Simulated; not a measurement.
Zone-centre phonons of Ga₂AsN: input and output

Computed with DFT PBEsol, scalar-relativistic, plane waves, PAW.

Launched with:
```bash
dft run input.yaml --threads 2 --pin off --max-ram 6144MiB --backend cpu --events-out ev --progress --plain --runs-dir out
```

Input (bare energies are in eV):
```yaml
crystal:
  lattice:
    - [3.5669540149, 0.0, 0.0]
    - [-1.7834770074, 3.089072791, 0.0]
    - [0.0, 0.0, 6.0292050961]
  atoms:
    - { symbol: Ga, position: [0.3333333333, 0.6666666667, 0.957146549] }
    - { symbol: Ga, position: [0.6666666667, 0.3333333333, 0.5508915785] }
    - { symbol: As, position: [0.3333333333, 0.6666666667, 0.3658770543] }
    - { symbol: "N", position: [0.6666666667, 0.3333333333, 0.8740848183] }
basis:
  ecutwfc: 420
kpoints:
  mp_grid: { grid: [12, 12, 8] }
hamiltonian:
  xc: pbesol
scf:
  occupations: { method: fermi_dirac, width: 0.15 }
output:
  eigenvalues: true
phonons:
  method: dfpt
  eigenvectors: true
```

Results section of the output:
```
--- Phonons (Γ-DFPT): 8 representative perturbations + reference, on 320 of 1152 k-points (Σ response iterations 29) ---
  k mesh reduced under 2 symmetry operations, with k and −k counted as one. Each operation leaves every solved perturbation unchanged. A smaller set is not used because it would not reduce the number of displacements ...
  ASR residual: 3.597e-4 → 0.000e0 eV/Å²; symmetrization residual: 2.095e-5 eV/Å²
  ASR residual per site (eV/Å²): 5.83e-5 7.56e-5 4.43e-5 3.60e-4
  Γ frequencies (cm⁻¹): 0.00 0.00 0.00 73.41 73.41 224.16 267.64 267.64 275.36 343.66 343.66 551.42
  non-analytic LO–TO correction: not included (Born effective charges unavailable; polar crystals: no LO–TO splitting at Γ)
```

The run took 2.2 min on 2 threads of Intel(R) Xeon(R) 6975P-C (Granite Rapids), with other jobs on the host, peak memory 2.3 GiB.

The cell was built by swapping an element in a database structure (itself possibly hypothetical) and relaxing; it need not be the stable form of this composition. In a metal, frequencies and elastic constants depend on the k mesh and the smearing, soft modes and shear constants most.